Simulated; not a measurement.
# MgCN2: the cost of one run

Program: an electronic-structure code. Level of theory: DFT PBEsol, scalar-relativistic, plane waves, PAW. These are calculated values, not measurements.

2 further runs of the same task are left out: 1 that didn't finish, 1 set aside as unsound or not needed.

### Step 1. The starting structure

It takes space group R-3m (No. 166, trigonal). Conventional cell: a = 3.260 Å, b = 3.260 Å, c = 14.147 Å, α = 90.00°, β = 90.00°, γ = 120.00°. Mg (site symmetry -3m) has 6 N at 2.20 Å as nearest neighbours. C (site symmetry -3m) is surrounded by 2 N at 1.23 Å. N (site symmetry 3m) is surrounded by 1 C at 1.23 Å.

Coordinates:

```cif
data_structure
_symmetry_space_group_name_H-M 'P 1'
_symmetry_Int_Tables_number 1
_cell_length_a 5.0774
_cell_length_b 5.0774
_cell_length_c 5.0774
_cell_angle_alpha 37.451
_cell_angle_beta 37.451
_cell_angle_gamma 37.451
_cell_volume 43.40
loop_
_atom_site_label
_atom_site_type_symbol
_atom_site_fract_x
_atom_site_fract_y
_atom_site_fract_z
_atom_site_occupancy
Mg1 Mg 0.00000 0.00000 0.00000 1
C1 C 0.50000 0.50000 0.50000 1
N1 N 0.41340 0.41340 0.41340 1
N2 N 0.58660 0.58660 0.58660 1
```

The structure comes from the Materials Project (structure only).

### Step 2. A change within the space group

The change: strain xx, yy, zz, yz, xz, xy = +0.8, +0.8, +3.8, +0.0, +0.0, +0.0 %; atoms moved by 0.15 Å root mean square, at most 0.21 Å.

input.yaml reads:

```yaml
crystal:
  lattice:
    - [1.6425144206, 0.9483061429, 4.8932213882]
    - [-1.6425144206, 0.9483061429, 4.8932213882]
    - [0.0, -1.8966122858, 4.8932213882]
  atoms:
    - { symbol: Mg, position: [0.0, 0.0, 0.0] }
    - { symbol: C, position: [0.5, 0.5, 0.5] }
    - { symbol: "N", position: [0.4283974921, 0.4283974921, 0.4283974921] }
    - { symbol: "N", position: [0.5716025079, 0.5716025079, 0.5716025079] }
basis:
  ecutwfc: 420
kpoints:
  mp_grid: { grid: [9, 9, 9] }
hamiltonian:
  xc: pbesol
scf:
  occupations: { method: gaussian, width: 0.02 }
output:
  forces: true
  stress: true
  eigenvalues: true
  populations: true
```

Launch:

```
dft run input.yaml --threads 1 --pin off --max-ram 1331MiB --backend cpu --events-out ev --progress --plain --runs-dir out
```

Q: Estimate wall time and peak memory on 1 thread of an Arm CPU, shared host.

About 7.3 s, with a peak of 0.36 GiB.
